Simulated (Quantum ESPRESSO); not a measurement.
**TiS in Quantum ESPRESSO: the effect of functional**

Crystal: TiS.

```
CELL_PARAMETERS angstrom
3.60866 0.00000 0.00000
-1.80433 3.12519 0.00000
0.00000 0.00000 3.52187
ATOMIC_POSITIONS crystal
Ti 0.00000 0.00000 0.00000
S 0.66667 0.33333 0.50000
```

The cell comes from a database or a generator and needn't be the stable form of this composition.

Alike in all runs:

| Quantity | Value |
| --- | --- |
| Program | Quantum ESPRESSO 7.5 |
| Task | single point |
| Potentials or basis | PseudoDojo 0.4.1 SR PBE standard |
| Cutoff | 1143 eV |
| Density cutoff | 4572 eV |
| k mesh | 6 × 6 × 5 |
| Occupations | gaussian, width 0.05 eV |
| Spin | collinear spin, ferromagnetic start |
| Starting moments | [2.0, 0.0] μB |
| Hubbard terms | Ti d U = 7 eV |

```csv
functional,pressure (GPa)
LDA,-6.2
PBEsol,?
revPBE,1.3
RPBE,1.9
PW91,-0.4
```

Question: What does the run with functional PBEsol give?

Answer: Pressure -3.9 GPa.

Caveats: the potentials were made for another functional, which shifts forces and pressure.

Runs at the PBE level aren't shown here.

Wall-clock times with 2 atoms in the input: PW91+U single point, 22 s; RPBE+U single point, 23 s; PBEsol+U single point, 25 s; revPBE+U single point, 26 s; LDA+U single point, 27 s. They ran on 2 MPI ranks of Arm Neoverse V2. This isn't a like-for-like benchmark. The hosts were shared, so the times are rough.
